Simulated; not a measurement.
Structure search for Al3Ge2Ru

These are results of an electronic-structure code, DFT PBE, scalar-relativistic, plane waves, PAW, not measurements. Settings: cutoff 420 eV, Γ-centred meshes spaced at most about 0.3 Å⁻¹, and about 0.25 Å⁻¹ or finer for metals (2π included), Gaussian smearing. No spin polarisation.

The zero of energy is the elements' standard structures at the same level; no fitted shifts are applied.

Temperature and zero-point effects are left out. Only the structures computed here compete, so a lower one can exist.

Invented guesses were relaxed alike, and ends that match in structure were merged. ΔE counts from the first row. Coordination counts Ge atoms around Al and Ru (those within 1.25 times the shortest such distance or 1.15 times the sum of covalent radii; a plus sign parts nearer from farther groups; the shortest distance is added where it is long for a bond; a slash parts the counts of unlike sites). The ends were matched against large subsets of the Crystallography Open Database and the Materials Project, so a missing match doesn't prove that a structure is unreported.

```tsv
#	reached from	type and space group	atoms	Å³/atom	coordination	ΔE (meV/atom)	gap on mesh (eV)	in databases
1	random cell	P4mm (No. 99)	6	16.9	Al 2+2/1+4, Ru 1	0	0.00	no match
2	MgSc3Ru2 type (P4/mmm)	P4/mmm (No. 123)	6	16.1	Al 4/8 from 2.9 Å, Ru 2	32	0.00	no match
3	Eu2Si3Au type (P-6m2)	P-6m2 (No. 187)	6	16.6	Al 6 from 3.0 Å, Ru 6	323	0.00	no match
4	CsCu3O2 type (P-3m1), changed on relaxing	P6/mmm (No. 191)	6	17.4	Al 4, Ru 6	641	0.00	no match
```

The lowest: Space group P4mm (No. 99), tetragonal, a = 3.860 Å, c = 6.785 Å. Al on a site of symmetry 4mm has 1 Ge at 2.64 Å, 4 Ru at 2.81 Å, 4 Al at 2.97 Å and 4 Ge at 3.28 Å; around Al on a site of symmetry 2mm lie 2 Ru at 2.49 Å, 2 Ge at 2.70 Å, 4 Al at 2.73 Å, 2 Al at 2.97 Å and 2 Ge at 3.32 Å; Ge on its first site has 1 Ru at 2.51 Å, 4 Ge at 2.85 Å and 8 Al at 3.28–3.32 Å; Ge on its second site is surrounded by 5 Al at 2.64–2.70 Å and 4 Ge at 2.85 Å; Ru is surrounded by 4 Al at 2.49 Å, 1 Ge at 2.51 Å and 4 Al at 2.81 Å. Its energy over the elements is −0.14 eV/atom. Whether it is stable depends on the other phases of the system, which aren't compared here. An observed structure of this formula, if there is one, may be missing.

```
Al Ge Ru
1.0
     3.86013    0.00000    0.00000
     0.00000    3.86013    0.00000
     0.00000    0.00000    6.78497
Al Ge Ru
3 2 1
Cartesian
  1.9301 1.9301 2.5243
  1.9301 0.0000 0.2626
  0.0000 1.9301 0.2626
  0.0000 0.0000 4.3479
  1.9301 1.9301 5.1626
  0.0000 0.0000 1.8406
```

The second: Space group P4/mmm (No. 123), tetragonal, a = 3.123 Å, c = 9.935 Å. Al on a site of symmetry 4/mmm is surrounded by 8 Ge at 2.88 Å, 4 Al at 3.12 Å and 2 Al at 3.60 Å; Al on a site of symmetry 4mm is surrounded by 4 Ru at 2.60 Å, 1 Al at 2.74 Å, 4 Ge at 2.82 Å, 4 Al at 3.12 Å and 1 Al at 3.60 Å; around Ge lie 8 Al at 2.82–2.88 Å, 1 Ru at 3.12 Å, 4 Ge at 3.12 Å and 1 Ge at 3.70 Å; Ru has 8 Al at 2.60 Å, 2 Ge at 3.12 Å and 4 Ru at 3.12 Å. Counting Ge atoms around Al and Ru, the first has Al 2+2/1+4, Ru 1 and the second has Al 4/8 from 2.9 Å, Ru 2. Cells relaxed within their symmetry can be saddle points.

```cif
data_structure
_symmetry_space_group_name_H-M 'P4/mmm'
_symmetry_Int_Tables_number 123
_cell_length_a 3.1228
_cell_length_b 3.1228
_cell_length_c 9.9353
_cell_angle_alpha 90.000
_cell_angle_beta 90.000
_cell_angle_gamma 90.000
_cell_volume 96.89
loop_
_atom_site_label
_atom_site_type_symbol
_atom_site_symmetry_multiplicity
_atom_site_Wyckoff_symbol
_atom_site_fract_x
_atom_site_fract_y
_atom_site_fract_z
_atom_site_occupancy
Al1 Al 1 a 0.00000 0.00000 0.00000 1
Al2 Al 2 g 0.00000 0.00000 0.63778 1
Ge1 Ge 2 h 0.50000 0.50000 0.81380 1
Ru1 Ru 1 d 0.50000 0.50000 0.50000 1
```

Some structure types and database cells were kept out of the candidates from the start, so a known form may be missing.
